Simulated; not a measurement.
# Relaxing rhenium (bcc)

Method: DFT, RPBE, plane waves (420 eV) with PAW, scalar-relativistic. (PAW data from PBE, frozen cores regenerated.)

k-point mesh 14×14×14, Fermi-Dirac smearing 0.1 eV, no spin polarisation. Cell and atoms relax.

Starting structure:

```
CELL_PARAMETERS angstrom
-1.54368 1.54368 1.54368
1.54368 -1.54368 1.54368
1.54368 1.54368 -1.54368
ATOMIC_POSITIONS crystal
Re 0.00000 0.00000 0.00000
```

Q: What cell does the relaxation end in?

A: Im-3m with a = 3.125 Å; 15.25 Å³ per atom against 14.71 at the start (3.7 %).

Q: How much energy does the relaxation gain?

A: 21.8 meV per atom.

Path of the relaxation (the plane waves are chosen anew near the end, which can shift the energy a little):

```
step  E − E(final) (meV/atom)  V (Å³/atom)  P (GPa)  max force (eV/Å)
   0                    21.75       14.714    13.35             0.000
   1                     1.14       15.332    -1.71             0.000
   2                     0.63       15.254     0.02             0.000
   3                     0.00       15.254     0.01             0.000
```

Timing: the RPBE relaxation behind this took 3.4 s of wall time on 2 threads (processor not recorded). The program was a development build.
